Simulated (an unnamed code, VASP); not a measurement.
## Two plane-wave programs on MgTe2

```
Mg Te
1.0
     4.68694   -0.02343    0.00000
    -0.02343    4.68694    0.00000
     0.00000    0.00000    4.17283
Mg Te
1 2
Direct
  0.50000 0.50000 0.50000
  0.00000 0.50000 0.00000
  0.50000 0.00000 0.00000
```

Change from the starting cell: strain = -0.01.

Alike in both runs: task single point; functional PBE; k mesh 6 × 6 × 7; occupations fermi-dirac, width 0.05 eV; no spin polarisation.

```csv
,VASP,unnamed code
version,VASP 6.6.1,unnamed code
potentials or method,"VASP PAW PBE potentials, release 64 (Mg, Te)",unnamed-code PAW
plane-wave cutoff (eV),520,420
valence electrons in the cell,14,42
```

|  | VASP | unnamed code | unnamed code less VASP |
| --- | --- | --- | --- |
| gap on the k mesh at the Fermi level (eV) | none | none | - |
| pressure (GPa) | 0.0 | 0.0 | +0.05 |
| largest component of the traceless stress (GPa) | 0.13 | 0.13 | +0.003 |

A gap of «none» marks a metal or a gap that the smearing closes. With one functional, cell and mesh, what is left measures potentials, basis and numerics. The two sets of potentials don't hold the same shells in valence.

The runs have no spin-orbit coupling, so splittings on Te are missing.

How long it took:

- unnamed code: 3.1 s of wall time on 2 threads of an Arm Neoverse V2, started by `dft run input.yaml --threads 2 --pin off --max-ram 5632MiB --backend cpu --events-out ev --progress --plain --runs-dir out`.

Each run was timed once on a host shared with other jobs, which can slow it. A time includes anything else that the run computed. The unnamed code was a development build.
